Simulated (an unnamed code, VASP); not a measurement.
# Si in two plane-wave programs

One calculation is typed for both programs; each brings its own data sets. How far apart do they land? The cell is taken from a series of runs on this material, whose earlier steps may have relaxed, scaled, displaced or heated it; both programs get it as it stands.

Program: the unnamed code. Level of theory: plane waves, with VASP 6.6.1 beside it; HSE06. Results are calculated unless marked as measured.

## Step 1: The starting structure

The structure is trigonal, space group R-3m (No. 166). The conventional cell has a = 3.957 Å, b = 3.957 Å, c = 9.288 Å, α = 90.00°, β = 90.00°, γ = 120.00°. Nearest to Si lie 4 Si at 2.36 to 2.40 Å.

## Step 2: unnamed code: single point, HSE06

The unnamed code runs on its PAW soft_1 files.

A single point takes one fixed geometry, so differences don't come from the geometry; what else differs is listed under the comparison.

input.yaml

```yaml
crystal:
  lattice:
    - [3.95726927, 0.0, 0.0]
    - [-1.978634635, 3.4270957174, 0.0]
    - [0.0, 0.0, 9.2876919273]
  atoms:
    - { symbol: Si, position: [0.0, 0.0, 0.4981659876] }
    - { symbol: Si, position: [0.0, 0.0, 0.7518340124] }
    - { symbol: Si, position: [0.3333333333, 0.6666666667, 0.8314993209] }
    - { symbol: Si, position: [0.3333333333, 0.6666666667, 0.0851673457] }
    - { symbol: Si, position: [0.6666666667, 0.3333333333, 0.1648326543] }
    - { symbol: Si, position: [0.6666666667, 0.3333333333, 0.4185006791] }
kpoints:
  mp_grid: { grid: [6, 6, 2] }
scf:
  occupations: { method: fermi_dirac, width: 0.02 }
hamiltonian:
  xc: hse06
  pseudopotentials: { kind: paw, paw: { folder: soft_1 } }
basis:
  ecutwfc: 600
output:
  forces: true
  stress: true
```

The run is started by

```
dft run input.yaml --threads 8 --pin off --max-ram 18432MiB --backend cpu --events-out ev --progress --plain --runs-dir out
```

Numbers of over 12 decimals in the logs are rounded to 6 here.

The program printed:

```text
Warning: output.stress: scf.convergence.dr2_threshold = 1e-7 eV (the SCF's general default) is looser than the 6e-10 eV advised for a printed stress (1e-10 eV for each atom of the cell: 6). What an SCF threshold leaves in a stress goes as its square root, and in the free energy as the threshold itself, and one threshold admits the most on a small cell: [figures from the program's tests cut] Set scf.convergence.dr2_threshold to 6e-10 eV or tighter. The threshold is an SCF's pass mark: one that does not reach it within its budget of iterations ends unconverged, or closes short of it on a stop that the run arms, and scf.convergence.dr2_threshold's page says what that costs each kind of run
Warning: output.stress: scf.exx.energy_threshold = 1e-6 eV is looser than the 6e-8 eV advised for a stress under a hybrid functional (1e-8 eV for each atom of the cell: 6). Every SCF of the exchange loop can meet its threshold on dr2 while the loop round them stops early: no threshold on dr2 bounds what that leaves in the stress. Set scf.exx.energy_threshold to 6e-8 eV or tighter. The threshold is the loop's pass mark: a loop that does not reach it within its budget of cycles ends unconverged, and scf.exx.energy_threshold's page has the law
Engine: dft, aarch64-unknown-linux-gnu
Pseudopotentials: kind: paw
Pseudopotential: Si, paw, valence charge 4, recommended cutoff 420 eV (normal), soft_1/Si.paw
Functional definition: HSE06
  parameter a = 0.25
  parameter omega = 0.11/bohr
  exchange = pbe_x - a*pbe_x_sr(omega) + a*exact_x_sr(omega)
  correlation = pbe_c
Crystal: 6 atoms, lattice volume = 125.959 Å³
Basis set: ecut = 600 eV, 4159 PW (Γ), exchange–correlation on 64×64×150 points (8 copies of the dense FFT grid, shifted against one another)
Bands: 18, of which v1, the nominal top of the filled ones, is band 12 counted from 1 (11 counted from 0)
Symmetry: 36 space group operations
Space group: R-3m (ITA 166), of the structure as read, at distance tolerance 5.0e-5 Å
k-points: 14 of 72
Non-local potential: Si, projectors of the file, l = 0: 2, l = 1: 2, l = 2: 1
PAW form: soft (Blöchl's): semilocal exchange-correlation on the pseudo side does not see the compensation charge
PAW frozen core: Si, regenerated for the run's functional, and the local potential with it (the file was generated under x = pbe(κ = 0.804, μ = 0.219515), c = pbe(β = 0.066725))
PAW one-centre angular grid: Si, 110 points (default); XC on 64 Gauss nodes
Initial density: superposition of atomic densities (chi_scale 0.1, normalization cell)
Initial wavefunctions: pseudopotential atomic-orbital guess
Functional: x = pbe(κ = 0.804, μ = 0.219515), c = pbe(β = 0.066725), warm-up for x = pbe(κ = 0.804, μ = 0.219515) + 0.25 (exact − pbe) at short range (hse, ω = 0.207870 Å⁻¹), c = pbe(β = 0.066725); HSE06 as pw.x's `hse` composes it (authors' and Libxc's form: `xc: wpbeh`)
SCF iter   1: F=—  HF=-3815.174968 eV  |F-HF|=—  |Δ(HF+E_count)|=         —  Δρ=4.37e-2  dr2=2.19e0  ethr=1.00e-1  ⟨swp⟩=4.9  Hψ=950  notcnv=0
preconditioner: auto → none  [insulator: Δε(μ)=0.773 eV  Ē_g=7.889 eV  σ=0.020 eV  W_gap=1.00  n_scr=24 (ndim 8)  ℏωp=16.2 eV  f_vac=0.000  D(μ)=0.00/eV (n_scr^D=0)]
SCF iter   2: F=—  HF=-3814.794800 eV  |F-HF|=—  |Δ(HF+E_count)|=   3.80e-1  Δρ=2.00e-2  dr2=4.00e-1  ethr=9.14e-3  ⟨swp⟩=2.6  Hψ=522  notcnv=0
iter 3 solved again at ethr=3.32e-6 eV; its pass at ethr=1.67e-3 eV (dr2=7.97e-4 eV) is discarded
SCF iter   3: F=—  HF=-3814.740429 eV  |F-HF|=—  |Δ(HF+E_count)|=   5.44e-2  Δρ=1.10e-3  dr2=1.07e-3  ethr=3.32e-6  ⟨swp⟩=5.7  Hψ=1672  notcnv=0  defer=16
SCF iter   4: F=—  HF=-3814.740872 eV  |F-HF|=—  |Δ(HF+E_count)|=   4.44e-4  Δρ=2.11e-4  dr2=3.97e-5  ethr=3.32e-6  ⟨swp⟩=3.9  Hψ=585  notcnv=0  defer=8
SCF iter   5: F=-3814.740909 eV  HF=-3814.740908 eV  |F-HF|=1.17e-6  |Δ(HF+E_count)|=   3.52e-5  Δρ=2.97e-5  dr2=6.76e-7  ethr=1.65e-7  ⟨swp⟩=3.8  Hψ=594  notcnv=0  defer=6
SCF 1 stopped early in 5 iterations: F = -3814.740909 eV  dr2 = 6.76e-7
  greatest PAW one-centre occupation: 0.622 electrons in one spin orbital (limit 2), on the Si atom at site 5 (counted from 0), in its partial waves of l = 0
Initial density: handed on by an earlier stage of this run
Initial wavefunctions: those handed on with the density
Functional: x = pbe(κ = 0.804, μ = 0.219515) + 0.25 (exact − pbe) at short range (hse, ω = 0.207870 Å⁻¹), c = pbe(β = 0.066725); HSE06 as pw.x's `hse` composes it (authors' and Libxc's form: `xc: wpbeh`)
Exchange kernel: α = 0.2500, screened, ω = 0.2079 Å⁻¹, Wigner–Seitz truncation, v(0) = 1045.6165 eV·Å³, q-mesh 6×6×2, nearest image of the exchange supercell L = 18.58 Å, pair-density grid 24×24×48, without the augmentation charges, whose exchange is taken in its separable form by FFT convolution over the k-point mesh (sized by the pseudopotential files, 30×30×75 at the most), smooth part of the exact exchange by density-matrix convolution
Frozen-core exchange: fock
SCF iter   1: F=—  HF=-3817.608485 eV  |F-HF|=—  |Δ(HF+E_count)|=         —  Δρ=3.22e-3  dr2=1.04e-2  ethr=2.82e-8  ⟨swp⟩=13.1  Hψ=1915  notcnv=0
preconditioner: auto → none  [insulator: Δε(μ)=0.874 eV  Ē_g=8.952 eV  σ=0.020 eV  W_gap=1.00  n_scr=24 (ndim 8)  ℏωp=16.2 eV  f_vac=0.000  D(μ)=0.00/eV (n_scr^D=0)]
SCF iter   2: F=—  HF=-3817.603330 eV  |F-HF|=—  |Δ(HF+E_count)|=   5.16e-3  Δρ=9.19e-4  dr2=1.52e-3  ethr=2.82e-8  ⟨swp⟩=5.1  Hψ=1006  notcnv=0
SCF iter   3: F=—  HF=-3817.613070 eV  |F-HF|=—  |Δ(HF+E_count)|=   9.74e-3  Δρ=3.03e-4  dr2=1.10e-4  ethr=2.82e-8  ⟨swp⟩=5.5  Hψ=1103  notcnv=0
SCF iter   4: F=—  HF=-3817.613037 eV  |F-HF|=—  |Δ(HF+E_count)|=   3.29e-5  Δρ=6.14e-5  dr2=3.77e-5  ethr=2.82e-8  ⟨swp⟩=4.0  Hψ=722  notcnv=0
SCF iter   5: F=—  HF=-3817.613332 eV  |F-HF|=—  |Δ(HF+E_count)|=   2.95e-4  Δρ=9.28e-5  dr2=1.02e-5  ethr=1.68e-8  ⟨swp⟩=5.1  Hψ=858  notcnv=0
SCF iter   6: F=-3817.613328 eV  HF=-3817.613328 eV  |F-HF|=7.42e-9  |Δ(HF+E_count)|=   3.75e-6  Δρ=5.37e-6  dr2=7.55e-7  ethr=1.68e-8  ⟨swp⟩=3.0  Hψ=568  notcnv=0
SCF 2 stopped early in 6 iterations: F = -3817.613328 eV  dr2 = 7.55e-7
  Residual-converged pass: ⟨swp⟩=4.0  Hψ=690  notcnv=0  max |occ|·‖R‖ = 6.5e-6 eV (tolerance 6.7e-6 eV)  dr2=7.57e-7  dr2_onsite=4.55e-9  max |Δocc| = 3.6e-15
  greatest PAW one-centre occupation: 0.625 electrons in one spin orbital (limit 2), on the Si atom at site 5 (counted from 0), in its partial waves of l = 0
hybrid outer 1: dexx = +1.201e-2 eV, tail = 6.76e-6 eV
Exchange kernel: α = 0.2500, screened, ω = 0.2079 Å⁻¹, Wigner–Seitz truncation, v(0) = 1045.6165 eV·Å³, q-mesh 6×6×2, nearest image of the exchange supercell L = 18.58 Å, pair-density grid 24×24×48, without the augmentation charges, whose exchange is taken in its separable form by FFT convolution over the k-point mesh (sized by the pseudopotential files, 30×30×75 at the most), smooth part of the exact exchange by density-matrix convolution
Frozen-core exchange: fock
SCF iter   1: F=—  HF=-3817.613292 eV  |F-HF|=—  |Δ(HF+E_count)|=         —  Δρ=1.48e-5  dr2=2.80e-7  ethr=1.41e-7  ⟨swp⟩=6.2  Hψ=732  notcnv=0
preconditioner: auto → none  [insulator: Δε(μ)=0.922 eV  Ē_g=8.968 eV  σ=0.020 eV  W_gap=1.00  n_scr=24 (ndim 8)  ℏωp=16.2 eV  f_vac=0.000  D(μ)=0.00/eV (n_scr^D=0)]
SCF iter   2: F=—  HF=-3817.613292 eV  |F-HF|=—  |Δ(HF+E_count)|=   2.06e-7  Δρ=5.96e-6  dr2=4.10e-8  ethr=9.99e-10  ⟨swp⟩=4.4  Hψ=620  notcnv=0  defer=2
SCF iter   3: F=—  HF=-3817.613292 eV  |F-HF|=—  |Δ(HF+E_count)|=   8.59e-9  Δρ=2.00e-6  dr2=2.12e-9  ethr=1.30e-10  ⟨swp⟩=4.3  Hψ=577  notcnv=0  defer=1
SCF iter   4: F=-3817.613292 eV  HF=-3817.613292 eV  |F-HF|=7.59e-11  |Δ(HF+E_count)|=   1.36e-8  Δρ=3.75e-7  dr2=1.91e-10  ethr=4.85e-12  ⟨swp⟩=4.6  Hψ=885  notcnv=0  defer=5
SCF 3 converged in 4 iterations: F = -3817.613292 eV  dr2 = 1.91e-10
  Residual-converged pass: ⟨swp⟩=2.9  Hψ=450  notcnv=0  max |occ|·‖R‖ = 7.6e-7 eV (tolerance 7.7e-7 eV)  dr2=1.91e-10  dr2_onsite=1.22e-12  max |Δocc| = 1.2e-18
hybrid outer 2: dexx = +3.293e-7 eV, tail = 7.25e-10 eV, Δε = 3.99e-4 eV (about 5.14e-6 eV left of the loop's levels), ΔF = 8.05e-4 eV/Å (tail 6.18e-5)
hybrid SCF converged: 2 outer / 10 inner (+5 warm-up), last move |dexx| = 3.29e-7 eV, tail = 7.25e-10 eV
Stability not checked: this state was not tested for a lower state beside it, because the functional holds exact exchange (a hybrid, or Hartree-Fock), whose exchange loop this test does not read (fock_operator; see scf.lower_state_search)
Free energy (F): -3817.613292 eV
Frozen-core exchange: fock
Harris-Foulkes:  -3817.613292 eV  (|F-HF|=7.59e-11)
Internal energy: -3817.613292 eV  (E = F + TS)
E sigma→0 (E₀):  -3817.613292 eV
Fermi energy:    6.083976 eV
--- Per-component energies (eV) ---
  E_band       = -0.825903
  E_kinetic    = 239.812668
  E_local      = -153.420091  (includes V_loc(G=0)·N_el)
  E_nonlocal   = 132.217551
  E_hartree    = 46.534695
  E_xc         = -274.225261
  E_vxc        = -231.691487  (∫ρ·V_xc dr)
  E_exx        = -33.037520  (= α·E_x^exact, valence–valence)
  E_paw        = -3100.264712  (= ΣΔE_a)
  E_vpaw       = -14.738895  (= ΣTr[D̂ρ^β])
  E_aug_tail   = 0.000051  (compensation charges beyond the density's cutoff)
  E_ewald      = -674.875974
  E_core_change = -0.354698  (= ΣΔE_core)
  E_smearing   = -0.000000  (= −TS)
  E_closure    = 0.000000  (closes the sum)
  Σ components = -3817.613292   (vs F -3817.613292, Δ=0.00e0)
--- Forces (eV/Å), atoms counted from 1 ---
  atom   1  Si    -0.00000000     0.00000000     0.01932629
  atom   2  Si    -0.00000000    -0.00000000    -0.01932629
  atom   3  Si     0.00000000     0.00000000     0.01932629
  atom   4  Si    -0.00000000    -0.00000000    -0.01932629
  atom   5  Si    -0.00000000     0.00000000     0.01932629
  atom   6  Si     0.00000000    -0.00000000    -0.01932629
  max |Σ_I F_I| component: 2.47e-17 eV/Å
--- Stress (GPa, compression-positive) ---
       -5.914585       0.000000       0.000000
        0.000000      -5.914585       0.000000
        0.000000       0.000000       0.327287
  P = ⅓ Tr σ = -3.8340 GPa (-38.340 kbar)
--- Band table (eV; the first three rows and the last of 14) ---
  k-point 0: bands = [... 8 lower, 4.1356, 5.2881, 5.2881, 5.6340, 7.2565, 7.2565, 8.5272]
  k-point 1: bands = [... 8 lower, 4.7772, 4.7772, 4.7772, 4.7772, 6.9901, 7.9907, 7.9907]
  k-point 2: bands = [... 8 lower, 3.2957, 4.1472, 4.6456, 5.0733, 7.8405, 8.4320, 8.5179]
  k-point 13: bands = [... 8 lower, 1.2968, 2.6001, 2.6001, 2.6001, 9.7775, 9.7775, 9.7775]
  guard bands above this table: 3 of the run's 18 bands. The solve was not asked for them (output.publish_guard_bands: true or output.eigenvalues: true publishes all)
```

Together with a second run for the bands (not shown), it took 6.3 min on 8 threads of Arm Neoverse V1, shared host.

Reading the cycles: dr2 is the Hartree energy of the density residual (eV), the measure of convergence; HF is the Harris–Foulkes estimate of the energy, which meets the free energy F at convergence.

The run ends at a pressure of -3.83 GPa, with forces up to 0.019 eV/Å.

[end of part 1 of 2]

[Lines on the potential files, build, host, timing and source positions are cut from VASP's logs without a mark.]

[Logs are printed without paths, hosts, clocks, repeated set-up lines and the standing remarks that a program may print on its own settings, such as how far it seeks lower states.]

[Hosts, paths, dates, database ids (printed as entryN), source tags and the programs' standing remarks are cut or masked in the printed files.]

[VASP runs that did not converge can be left out without a line of their own.]
